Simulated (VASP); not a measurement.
# C₅H₁₀: magnetic shielding off the nuclei

C₅H₁₀, molecule in box, 15 atoms in the cell. RevPBE, GIPAW shieldings off the nuclei; PAW potentials C, H (PBE set).

Isolated molecule: yes.

## Input

INCAR:
```
SYSTEM = H2C
GGA = RE ; PREC = Accurate
ENCUT = 500 ; EDIFF = 1E-7
LREAL = .FALSE. ; LASPH = .TRUE.
ALGO = Normal ; NELM = 120
LWAVE = .FALSE. ; LCHARG = .FALSE.
LCHIMAG = .TRUE. ; LNMR_SYM_RED = .TRUE.
NLSPLINE = .TRUE. ; ISMEAR = 0
SIGMA = 0.01 ; NUCIND = .TRUE.
```

KPOINTS:
```
k-points
0
Gamma
  1 1 1
```

POSCAR:
```
H2C
1.0
   12.0000000000      0.0000000000      0.0000000000
    0.0000000000     13.0000000000      0.0000000000
    0.0000000000      0.0000000000     11.0000000000
C H
5 10
Direct
    0.4095354531      0.4433273722      0.5226680482
    0.5263424450      0.4050894032      0.4866197028
    0.6037585160      0.5002486290      0.5001432287
    0.5252906548      0.5947534370      0.5132523154
    0.4086862311      0.5552203370      0.4782652698
    0.3999337727      0.4416456476      0.6223322886
    0.3420913976      0.3963638469      0.4840518258
    0.5542227072      0.3393315744      0.5415105630
    0.5251897643      0.3791375600      0.3913463977
    0.6584625053      0.4928523365      0.5798033202
    0.6586894098      0.5079996890      0.4207331140
    0.5243649193      0.6214909878      0.6081977174
    0.5521006677      0.6603314182      0.4574409135
    0.3982839868      0.5568801245      0.3786867493
    0.3410015695      0.6014456367      0.5176145456
```

Commands:
```
cat potpaw_PBE.64/C/POTCAR potpaw_PBE.64/H/POTCAR > POTCAR
mpirun -np 4 vasp_std > vasp.out
```

## Result

Above the ring's centre:

| Height (Å) | Isotropic shielding (ppm) | Along the normal (ppm) |
|---|---|---|
| 0 | 6.41 | -14.40 |
| 0.5 | 5.69 | -4.42 |
| 1 | 3.73 | 6.00 |
| 1.5 | 1.71 | 7.89 |
| 2 | 0.47 | 6.85 |
| 2.5 | -0.09 | 5.34 |
| 3 | -0.31 | 3.98 |

NICS is minus the shielding, so NICS(1) is -3.7 ppm.

VASP 6.6.1 took 232 s on 4 cores (Intel Xeon 6975P-C (Granite Rapids)), a shared host.
